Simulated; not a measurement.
Theory: DFT PBE, scalar-relativistic, plane waves, PAW. Settings: cutoff 420 eV, Γ-centred meshes spaced at most about 0.3 Å⁻¹, and about 0.25 Å⁻¹ or finer for metals (2π included), Gaussian smearing. No spin polarisation in the final relaxations.

Temperature and zero-point effects are left out. All come from trial cells, and lower structures may exist.

**Question.** These unrelaxed guesses for AlGa3Sb2 are each relaxed within their symmetry. Order them by the energy at which they end, lowest first.
A.

```
CELL_PARAMETERS angstrom
4.49008 0.00000 0.00000
-2.24504 3.88853 0.00000
0.00000 0.00000 8.19517
ATOMIC_POSITIONS crystal
Al 0.00000 0.00000 0.00000
Ga 0.33333 0.66667 0.50000
Ga 0.66667 0.33333 0.50000
Ga 0.00000 0.00000 0.50000
Sb 0.00000 0.00000 0.75084
Sb 0.00000 0.00000 0.24916
```

B.

```
CELL_PARAMETERS angstrom
5.88967 0.00000 0.00000
-2.94483 5.10060 0.00000
0.00000 0.00000 4.51943
ATOMIC_POSITIONS crystal
Al 0.00000 0.00000 0.00000
Ga 0.50000 0.00000 0.50000
Ga 0.50000 0.50000 0.50000
Ga 0.00000 0.50000 0.50000
Sb 0.33333 0.66667 0.00000
Sb 0.66667 0.33333 0.00000
```

C.

```
CELL_PARAMETERS angstrom
5.99600 0.00000 0.00000
-2.99800 5.19269 0.00000
0.00000 0.00000 4.56935
ATOMIC_POSITIONS crystal
Al 0.00000 0.00000 0.00000
Ga 0.33333 0.66667 0.00000
Ga 0.66667 0.33333 0.00000
Ga 0.00000 0.00000 0.50000
Sb 0.33333 0.66667 0.50000
Sb 0.66667 0.33333 0.50000
```

D.

```
CELL_PARAMETERS angstrom
4.82389 0.00000 0.00000
-2.41195 4.17761 0.00000
0.00000 0.00000 8.03971
ATOMIC_POSITIONS crystal
Al 0.00000 0.00000 0.50000
Ga 0.50000 0.00000 0.50000
Ga 0.00000 0.50000 0.50000
Ga 0.50000 0.50000 0.50000
Sb 0.00000 0.00000 0.83242
Sb 0.00000 0.00000 0.16758
```

**Answer.** C (ends in P6/mmm, 0 meV/atom), B (ends in P6/mmm, 116 meV/atom), D (ends in P6/mmm, 0.31 eV/atom), A (ends in P6/mmm, 0.49 eV/atom). Even the lowest end lies +0.16 eV/atom against the elements.

Spin–orbit coupling, which can matter for Sb, is left out. Cells relaxed within their symmetry can be saddle points. Some types were kept out of the candidates beforehand, so the set may lack a known form.

Timing: 4 of the runs behind this (PBE cell relaxation; inputs of 6 atoms) took 3.3 to 8.4 min of wall time each, on one thread of Intel Xeon at 2.5 GHz (Skylake/Cascade Lake). Launch command: `dft run input.yaml --threads 1 --pin off --max-ram 2560MiB --backend cpu --events-out ev --progress --plain --runs-dir out`. The hosts were shared, so the times are rough. The program was a development build.
